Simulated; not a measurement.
Put Hf2S in P4/mmm (No. 123): Hf on 2f; S on 1a.

Method: DFT PBE, scalar-relativistic, plane waves, PAW. Cutoff 420 eV, Γ-centred mesh, Gaussian smearing, no spin polarisation.

The zero of energy is the elements' standard structures at the same level; no fitted shifts are applied.

Question: Which cell and coordinates does it relax to?

Answer:

Space group P4/mmm (No. 123). a = 4.847 Å, b = 4.847 Å, c = 3.131 Å, α = 90.00°, β = 90.00°, γ = 90.00°
```json
{"atom": "Hf", "site": "2f", "symmetry": "mmm.", "x": "0.0000", "y": "0.5000", "z": "0.0000"}
{"atom": "S", "site": "1a", "symmetry": "4/mmm", "x": "0.0000", "y": "0.0000", "z": "0.0000"}
```

Hf has 2 S at 2.42 Å, 2 Hf at 3.13 Å and 4 Hf at 3.43 Å; S is surrounded by 4 Hf at 2.42 Å. Another local minimum with the same sites may exist.

Question: And its energy and gap?

Answer: The formation energy is +0.04 eV/atom and the gap on the 10×10×14 mesh of the 3-atom cell is 0 eV (a metal). It can't be a ground state, since the elements alone are lower.

The last run used Gaussian smearing of 0.10 eV. These runs have no spin–orbit coupling, which can matter for Hf. The reference form of S is held partly by dispersion forces, which this level lacks. Symmetry constrained the relaxation, so the result can be a saddle point. Another cell of Hf2S relaxed alike, in I4/mcm, lies 0.91 eV/atom lower, so this cell isn't the stable form at this level.

Wall times, where recorded: PBE single point (3 atoms), 3.1 s; PBE cell relaxation (4 runs, 3 to 6 atoms), 11 s to 2 min each. They ran on one thread of Intel Xeon Platinum 8488C (Sapphire Rapids). Launch command: `dft run input.yaml --threads 1 --pin off --max-ram 2560MiB --backend cpu --events-out ev --progress --plain --runs-dir out`. This isn't a like-for-like benchmark. The hosts were shared with other jobs. The program was a development build.
